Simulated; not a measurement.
An input:

```yaml
crystal:
  lattice:
    - [5.6937108959, 0.0, 0.0]
    - [0.0, 5.6937108959, 0.0]
    - [0.0, 0.0, 5.6937108959]
  atoms:
    - { symbol: Hg, position: [0.0, 0.0, 0.0] }
    - { symbol: Hg, position: [0.5, 0.5, 0.5] }
    - { symbol: Hg, position: [0.25, 0.0, 0.5] }
    - { symbol: Hg, position: [0.75, 0.0, 0.5] }
    - { symbol: Hg, position: [0.5, 0.25, 0.0] }
    - { symbol: Hg, position: [0.5, 0.75, 0.0] }
    - { symbol: Hg, position: [0.0, 0.5, 0.25] }
    - { symbol: Hg, position: [0.0, 0.5, 0.75] }
hamiltonian:
  xc: blyp
  pseudopotentials:
    kind: paw
    paw:
      Hg: "pseudopotentials/Hg.paw"
basis:
  ecutwfc: 420
  fft_grid_basis: typed
kpoints:
  mp_grid: { grid: [5, 5, 5], shift: [0, 0, 0] }
magnetization:
  spin_polarized: false
scf:
  occupations: { method: fermi_dirac, width: 0.1 }
relax:
  max_steps: 60
  f_tol: 0.01
  cell: {}
output:
  write_density: true
  write_potential: true
  elf: true
  volumetric_format: npy
```

Terminal output

```
Engine: dft, aarch64-unknown-linux-gnu
Pseudopotentials: kind: paw
Pseudopotential: Hg, paw, valence charge 20, recommended cutoff 420 eV (normal) 
Functional definition: BLYP
  parameter beta = 0.0042
  parameter a = 0.04918
  parameter b = 0.132
  parameter c = 0.2533
  parameter d = 0.349
  exchange = b88_x(beta = beta)
  correlation = lyp_c(a = a, b = b, c = c, d = d)
Crystal: 8 atoms, lattice volume = 184.581 Å³
Basis set: ecut = 420 eV, 3695 PW (Γ), exchange–correlation on 80×80×80 points (8 copies of the dense FFT grid, shifted against one another)
Bands: 96, of which v1, the nominal top of the filled ones, is band 80 counted from 1 (79 counted from 0)
Symmetry: 48 space group operations
Space group: Pm-3n (ITA 223), of the structure as read, at distance tolerance 5.7e-5 Å
k-points: 10 of 125
Non-local potential: Hg, projectors of the file, l = 0: 3, l = 1: 2, l = 2: 2, l = 3: 1
PAW form: soft (Blöchl's): semilocal exchange-correlation on the pseudo side does not see the compensation charge
PAW frozen core: Hg, regenerated for the run's functional, and the local potential with it (the file was generated under x = pbe(κ = 0.804, μ = 0.2195149727645171), c = pbe(β = 0.06672455060314922))
PAW one-centre angular grid: Hg, 590 points (default); XC on 64 Gauss nodes
Initial density: superposition of atomic densities (neutral atoms: chi_scale 0, normalization atom), corrected by the library's trained network
Initial wavefunctions: pseudopotential atomic-orbital guess
Functional: x = b88, c = lyp
SCF iter   1: F=—  HF=-110725.104838 eV  |F-HF|=—  |Δ(HF+E_count)|=         —  Δρ=6.43e-3  dr2=5.27e-2  ethr=1.77e-3  ⟨swp⟩=5.1  Hψ=3078  notcnv=0  defer=18
SCF iter   2: F=—  HF=-110725.113279 eV  |F-HF|=—  |Δ(HF+E_count)|=   8.44e-3  Δρ=4.15e-3  dr2=2.63e-2  ethr=3.29e-5  ⟨swp⟩=1.1  Hψ=1112  notcnv=0  defer=24
SCF iter   3: F=—  HF=-110725.116048 eV  |F-HF|=—  |Δ(HF+E_count)|=   2.77e-3  Δρ=8.13e-4  dr2=8.05e-4  ethr=1.64e-5  ⟨swp⟩=2.3  Hψ=1366  notcnv=0  defer=24
SCF iter   4: F=—  HF=-110725.116549 eV  |F-HF|=—  |Δ(HF+E_count)|=   5.01e-4  Δρ=2.09e-4  dr2=1.06e-4  ethr=5.03e-7  ⟨swp⟩=2.1  Hψ=1446  notcnv=0  defer=24
SCF iter   5: F=—  HF=-110725.116577 eV  |F-HF|=—  |Δ(HF+E_count)|=   2.85e-5  Δρ=6.20e-5  dr2=1.06e-5  ethr=6.65e-8  ⟨swp⟩=2.1  Hψ=1386  notcnv=0  defer=24
...
  k-point 2: bands = ["-114.7853", "-114.7853", "-114.7853", "-114.7853", "-114.7853", "-114.7853", "-114.7850", "-114.7850", "-63.1596", "-63.1596", "-63.1596", "-63.1596", "-63.1596", "-63.1596", "-63.1596", "-63.1596", "-63.1596", "-63.1596", "-63.1595", "-63.1595", "-63.1594", "-63.1594", "-63.1594", "-63.1594", "-63.1594", "-63.1594", "-63.1593", "-63.1592", "-63.1592", "-63.1592", "-63.1592", "-63.1592", "-6.5747", "-6.5746", "-6.5666", "-6.5663", "-6.5645", "-6.5645", "-6.5640", "-6.5639", "-6.5639", "-6.5638", "-6.5628", "-6.5620", "-6.5619", "-6.5618", "-6.5618", "-6.5614", "-6.5606", "-6.5594", "-6.5594", "-6.5594", "-6.5591", "-6.5591", "-6.5589", "-6.5577", "-6.5577", "-6.5564", "-6.5559", "-6.5559", "-6.5558", "-6.5554", "-6.5554", "-6.5554", "-6.5548", "-6.5543", "-6.5541", "-6.5541", "-6.5529", "-6.5529", "-6.5445", "-6.5445", "-3.8401", "-3.7687", "-3.6529", "-3.6336", "-3.5528", "-3.5495", "-3.5086", "-3.5086", "1.3296", "1.3296", "1.3825", "1.4413", "1.6908", "1.6908", "1.7205", "2.0662", "2.1922", "2.3418", "2.3418", "2.3881", "2.3888", "2.5185", "2.6513", "2.7294"]
  k-point 9: bands = ["-114.7853", "-114.7853", "-114.7853", "-114.7853", "-114.7853", "-114.7853", "-114.7850", "-114.7850", "-63.1596", "-63.1596", "-63.1596", "-63.1596", "-63.1596", "-63.1596", "-63.1596", "-63.1595", "-63.1595", "-63.1595", "-63.1595", "-63.1595", "-63.1594", "-63.1594", "-63.1594", "-63.1594", "-63.1594", "-63.1594", "-63.1592", "-63.1592", "-63.1592", "-63.1592", "-63.1592", "-63.1592", "-6.5653", "-6.5653", "-6.5653", "-6.5649", "-6.5649", "-6.5645", "-6.5645", "-6.5636", "-6.5635", "-6.5635", "-6.5632", "-6.5630", "-6.5630", "-6.5613", "-6.5608", "-6.5608", "-6.5595", "-6.5595", "-6.5594", "-6.5594", "-6.5590", "-6.5583", "-6.5583", "-6.5575", "-6.5575", "-6.5574", "-6.5571", "-6.5565", "-6.5565", "-6.5563", "-6.5549", "-6.5549", "-6.5547", "-6.5542", "-6.5542", "-6.5540", "-6.5540", "-6.5537", "-6.5537", "-6.5537", "-3.7115", "-3.6626", "-3.6626", "-3.6483", "-3.6073", "-3.5996", "-3.5996", "-3.5688", "1.5875", "1.5875", "1.5913", "1.6656", "1.6664", "1.6664", "1.7307", "1.8813", "2.3838", "2.3838", "2.4316", "2.5418", "2.5418", "2.5711", "2.5711", "2.7304"]
--- Relaxed structure (26 steps of the walk, 26 accepted, 7 SCFs on fresh bases) ---
  F+E_penalty+E_count = -110729.36876299 eV   max|allowed force component| = 1.344e-19 eV/Å   (the final SCF, on the basis selected at the relaxed cell)
  cell:  # Å, volume = 1139.3906 Å³
    - [10.44457747557208, 2.431486554788885e-32, 5.135813185032628e-33]
    - [2.686672272420194e-32, 10.444577475572082, -3.0493890786131232e-33]
    - [3.3382785702712086e-33, -2.567906592516314e-33, 10.444577475572082]
  atoms:
    - { symbol: Hg, position: [-3.7983911332285926e-35, 2.984305166138979e-35, -2.9316591739310502e-37] }
    - { symbol: Hg, position: [0.5, 0.49999999999999994, 0.49999999999999994] }
    - { symbol: Hg, position: [0.25, -5.224340520867999e-35, 0.49999999999999994] }
    - { symbol: Hg, position: [0.7499999999999999, -1.5665107459200195e-35, 0.49999999999999994] }
    - { symbol: Hg, position: [0.5, 0.24999999999999997, 1.979076397274867e-35] }
    - { symbol: Hg, position: [0.5, 0.7499999999999999, -4.411252418990159e-36] }
    - { symbol: Hg, position: [3.082715321507998e-36, 0.49999999999999994, 0.24999999999999997] }
    - { symbol: Hg, position: [-6.518812564568414e-36, 0.49999999999999994, 0.7499999999999999] }
```

Command:

```sh
dft run input.yaml --threads 4 --pin off --max-ram 8192MiB --backend cpu --events-out ev --progress --plain --runs-dir out
```

On 4 threads of Arm Neoverse V1 (shared host) this took about 220 s of wall time and 850 s of CPU time, with 2.4 GiB at the peak.
